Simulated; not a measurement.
A free-standing 2H monolayer of SnCl₂ at its r2SCAN geometry, run in a plane-wave code at 4 levels of theory. Spin-unpolarised throughout. Whether this structure exists isn't addressed.

The r2SCAN input:
```yaml
crystal:
  lattice:
    - [4.0379667424, 0.0, 0.0]
    - [-2.0189833712, 3.4969817786, 0.0]
    - [0.0, 0.0, 29.9085872008]
  atoms:
    - { symbol: Sn, position: [0.3333333333, 0.6666666667, 0.3009169219] }
    - { symbol: Cl, position: [0.6666666667, 0.3333333333, 0.3576790354] }
    - { symbol: Cl, position: [0.6666666667, 0.3333333333, 0.2441548084] }
  periodic: [true, true, false]
kpoints:
  mp_grid: { grid: [12, 12, 1] }
  band_path:
    path:
      - [0.0, 0.0, 0.0]
      - [0.5, 0.0, 0.0]
      - [0.3333333333, 0.3333333333, 0.0]
      - [0.0, 0.5, 0.0]
    npoints: 1
hamiltonian:
  xc: r2scan
scf:
  occupations: { method: fixed }
  n_extra_bands: 4
output:
  forces: true
  stress: true
  eigenvalues: true
  write_density: true
  write_potential: true
  elf: true
  volumetric_format: npy
```

Main results, then, where recorded, the levels near the gap in eV from the Fermi energy (columns number the bands from 0), one row a point of the path (Γ, M, K, M):
```
Crystal: 3 atoms, lattice volume = 422.330 Å³
Symmetry: 12 space group operations
Space group: P-6m2 (ITA 187)
```
```
Basis set: ecut = 500 eV, 10759 PW (Γ)
Bands: 18, of which v1, the nominal top of the filled ones, is band 14 counted from 1 (13 counted from 0)
k-points: 19 of 144 (time reversal used)
Free energy (F): -8208.527662 eV
Fermi energy:    -7.393074 eV
--- Forces (eV/Å), atoms counted from 1 ---
  atom   1  Sn      0.00000      0.00000      0.00000
  atom   2  Cl      0.00000      0.00000      0.00155
  atom   3  Cl      0.00000      0.00000    -0.00155
--- 2D stress c σ (N/m, compression-positive) ---
        0.001278       0.000000       0.000000
        0.000000       0.001278       0.000000
        0.000000       0.000000       0.000000
  P = ½ c Tr σ = 0.0013 N/m
```
```tsv
band_11	band_12	band_13	band_14	band_15	band_16
-1.535	-1.535	-0.654	3.537	4.821	4.821
-1.784	-1.372	-0.361	2.965	4.893	5.012
-2.349	-1.330	0.000	3.051	5.142	5.476
-1.784	-1.372	-0.361	2.965	4.893	5.012
```

With r2SCAN the valence top lies at K and the conduction bottom at M, 2.96 eV higher; the smallest vertical gap, at K, is 3.05 eV.

Q: In the first input these blocks are replaced (the band path and keys that only write files left aside):
```yaml
kpoints:
  mp_grid: { grid: [6, 6, 1] }
hamiltonian:
  xc: r2scanh
```
What comes out?

A:
```
Basis set: ecut = 500 eV, 10759 PW (Γ)
Bands: 18, of which v1, the nominal top of the filled ones, is band 14 counted from 1 (13 counted from 0)
k-points: 7 of 36 (time reversal used)
Exchange kernel: α = 0.1000, full range, Wigner–Seitz truncation, v(0) = 20952.7962 eV·Å³, q-mesh 6×6×1
hybrid outer 1: dexx = +3.671e-4 eV, tail = 6.91e-7 eV
hybrid outer 2: dexx = +3.369e-9 eV, tail = 9.41e-10 eV, Δε = 8.08e-4 eV, ΔF = 1.43e-3 eV/Å
Free energy (F): -8208.256165 eV
Fermi energy:    -7.773558 eV
--- Forces (eV/Å), atoms counted from 1 ---
  atom   1  Sn      0.00000      0.00000      0.00000
  atom   2  Cl      0.00000      0.00000    -0.03768
  atom   3  Cl      0.00000      0.00000      0.03768
--- 2D stress c σ (N/m, compression-positive) ---
       -0.035333       0.000000       0.000000
        0.000000      -0.035333       0.000000
        0.000000       0.000000       0.000000
  P = ½ c Tr σ = -0.0353 N/m
```
```tsv
band_11	band_12	band_13	band_14	band_15	band_16
-1.638	-1.638	-0.684	4.107	5.449	5.449
-1.897	-1.488	-0.375	3.518	5.508	5.645
-2.485	-1.444	0.000	3.615	5.767	6.119
-1.897	-1.488	-0.375	3.518	5.508	5.645
```
r2SCANh gives an indirect gap of 3.52 eV, from K to M; the least direct gap is 3.62 eV at K. The mean stress, 0.0 N/m, is small, and the program warns that its thresholds are loose for a hybrid's stress.

HSE06. Against the first input these blocks differ (the band path and keys that only write files left aside):
```yaml
kpoints:
  mp_grid: { grid: [6, 6, 1] }
hamiltonian:
  xc: hse06
```

```
Basis set: ecut = 420 eV, 8295 PW (Γ)
Bands: 18, of which v1, the nominal top of the filled ones, is band 14 counted from 1 (13 counted from 0)
k-points: 7 of 36 (time reversal used)
Exchange kernel: α = 0.2500, screened, ω = 0.2079 Å⁻¹, Wigner–Seitz truncation, v(0) = 1046.7986 eV·Å³, q-mesh 6×6×1
hybrid outer 1: dexx = +6.683e-3 eV, tail = 4.82e-5 eV
hybrid outer 2: dexx = +3.955e-7 eV, tail = 5.64e-9 eV, Δε = 1.99e-3 eV, ΔF = 7.37e-3 eV/Å
hybrid outer 3: dexx = +8.293e-11 eV, tail = 4.09e-11 eV, Δε = 2.73e-5 eV, ΔF = 1.65e-5 eV/Å
Free energy (F): -8191.080970 eV
Fermi energy:    -7.803143 eV
--- Forces (eV/Å), atoms counted from 1 ---
  atom   1  Sn      0.00000      0.00000      0.00000
  atom   2  Cl      0.00000      0.00000    -0.05470
  atom   3  Cl      0.00000      0.00000      0.05470
--- 2D stress c σ (N/m, compression-positive) ---
        0.261612       0.000000       0.000000
        0.000000       0.261612       0.000000
        0.000000       0.000000       0.000000
  P = ½ c Tr σ = 0.2616 N/m
```
```tsv
band_11	band_12	band_13	band_14	band_15	band_16
-1.678	-1.678	-0.702	4.022	5.484	5.484
-1.946	-1.540	-0.381	3.511	5.478	5.661
-2.546	-1.496	0.000	3.621	5.740	6.109
-1.946	-1.540	-0.381	3.511	5.478	5.661
```

The HSE06 gap is indirect, 3.51 eV (K to M), below the direct gap of 3.62 eV at K. The mean stress, +0.3 N/m, is small, and the program warns that its thresholds are loose for a hybrid's stress.

Q: Another run on the same cell gave
```
Basis set: ecut = 500 eV, 10759 PW (Γ)
Bands: 18, of which v1, the nominal top of the filled ones, is band 14 counted from 1 (13 counted from 0)
k-points: 7 of 36 (time reversal used)
hybrid outer 1: dexx = +5.476e-3 eV, tail = 2.41e-5 eV
hybrid outer 2: dexx = +2.437e-7 eV, tail = 3.80e-9 eV, Δε = 2.12e-3 eV, ΔF = 6.86e-3 eV/Å
Free energy (F): -8207.874750 eV
Fermi energy:    -8.348097 eV
--- Forces (eV/Å), atoms counted from 1 ---
  atom   1  Sn      0.00000      0.00000      0.00000
  atom   2  Cl      0.00000      0.00000    -0.09104
  atom   3  Cl      0.00000      0.00000      0.09104
--- 2D stress c σ (N/m, compression-positive) ---
       -0.074360       0.000000       0.000000
        0.000000      -0.074360       0.000000
        0.000000       0.000000       0.000000
  P = ½ c Tr σ = -0.0744 N/m
```
```tsv
band_11	band_12	band_13	band_14	band_15	band_16
-1.795	-1.795	-0.727	4.974	6.403	6.403
-2.070	-1.662	-0.394	4.361	6.439	6.604
-2.689	-1.617	0.000	4.472	6.716	7.093
-2.070	-1.662	-0.394	4.361	6.439	6.604
```
Which level of theory and mesh gave it?

A: It is r2SCAN0, judged by the exchange loop and the size of the gap (a near hybrid could fit too), on 6×6×1; the blocks that differ from the first input, but for the band path:
```yaml
kpoints:
  mp_grid: { grid: [6, 6, 1] }
hamiltonian:
  xc: r2scan0
```
The r2SCAN0 gap is indirect, 4.36 eV (K to M), below the direct gap of 4.47 eV at K. The mean stress, -0.1 N/m, is small, and the program warns that its thresholds are loose for a hybrid's stress.

Small level splittings and stresses of the hybrids carry the error of their coarser meshes.

Totals of different functionals can't be compared.

Spin-orbit coupling is left out, which matters wherever the heavy atoms make up the band edges.

The meshes of the hybrids are coarse, so their gaps aren't converged to the digits shown.

For some runs the program warns that the potential is rough where the density is thin, which bears on empty states near the vacuum.

Timing: 7 timed runs behind this (inputs of 3 atoms) took 11 to 75 s of wall time each (median 21 s), on 2 threads of AMD EPYC 7R13 (Zen 3), plus one NVIDIA H100 GPU for 5 of the runs. For example: r2SCAN relaxation, 12 s on one NVIDIA H100 GPU, with 2 threads; r2SCAN single point, 21 s on 2 threads; HSE06 single point, 44 s on one NVIDIA H100 GPU, with 2 threads; r2SCAN0 single point, 45 s on one NVIDIA H100 GPU, with 2 threads; r2SCANh single point, 75 s on one NVIDIA H100 GPU, with 2 threads. Each time covers all that its run computed. The hosts were shared, so the times are rough. The program was a development build.
